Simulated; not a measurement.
## Ni, beta-Sn type: geometry optimisation

These are results of DFT, BLYP, plane waves (420 eV) with PAW, scalar-relativistic, not measurements. (PAW data from PBE, frozen cores regenerated.)

k-point mesh 15×15×10, Fermi-Dirac smearing 0.1 eV, no spin polarisation. Cell and atoms relax.

Starting structure:

```xyz
2
Lattice="-2.1911 2.1911 1.1963 2.1911 -2.1911 1.1963 2.1911 2.1911 -1.1963" Properties=species:S:1:pos:R:3 pbc="T T T"
Ni    0.0000    0.0000    0.0000
Ni    0.0000    2.1911    0.5982
```

Question: The pressure at the start is 14.9 GPa. By how much does the volume change?

Answer: From 11.49 to 11.57 Å³ per atom, 0.8 %. The final cell has a = 2.479 Å, b = 4.395 Å, c = 8.499 Å.

The cell has left the beta-Sn structure type; it ends in Fddd.

Question: How much energy does the relaxation gain?

Answer: 316.2 meV per atom.

Path of the relaxation (the plane waves are chosen anew near the end, which can shift the energy a little):

| step | E − E(final) (meV/atom) | V (Å³/atom) | P (GPa) | max force (eV/Å) |
| --- | --- | --- | --- | --- |
| 0 | 316.20 | 11.487 | 14.88 | 0.000 |
| 1 | 283.76 | 11.964 | 7.08 | 0.000 |
| 2 | 272.27 | 12.432 | 0.91 | 0.000 |
| 3 | 271.25 | 12.487 | 0.18 | 0.002 |
| 4 | 261.42 | 12.419 | -0.01 | 0.001 |
| 5 | 238.28 | 12.269 | -0.65 | 0.000 |
| 6 | 204.73 | 12.010 | -1.07 | 0.002 |
| 7 | 168.54 | 11.666 | -0.98 | 0.001 |
| 8 | 145.30 | 11.244 | 0.88 | 0.001 |
| 9 | 145.03 | 11.137 | -0.79 | 0.000 |
| 10 | 143.53 | 11.185 | 0.12 | 0.002 |
| 11 | 143.53 | 11.196 | -0.04 | 0.002 |
| 12 | 143.52 | 11.193 | 0.00 | 0.000 |
| 13 | 73.50 | 11.193 | 8.40 | 0.000 |
| 14 | 26.76 | 11.243 | 5.84 | 0.006 |
| 15 | 3.57 | 11.481 | 1.19 | 0.011 |
| 16 | 2.03 | 11.471 | 1.21 | 0.005 |
| 17 | 1.51 | 11.546 | 0.05 | 0.000 |
| 18 | 1.51 | 11.549 | 0.00 | 0.000 |
| 19 | 0.10 | 11.549 | 0.33 | 0.000 |
| 20 | 0.01 | 11.571 | 0.03 | 0.000 |
| 21 | 0.01 | 11.573 | 0.00 | 0.000 |
| 22 | 0.00 | 11.573 | 0.00 | 0.000 |

The k-point mesh keeps fewer symmetry operations than the starting structure has, so the cell can leave it.

Spin polarisation is off here; a magnetic state may lie lower.

The BLYP relaxation behind this (2 atoms in its input) needed 3 min of wall time on 2 threads (processor not recorded). The program was a development build.
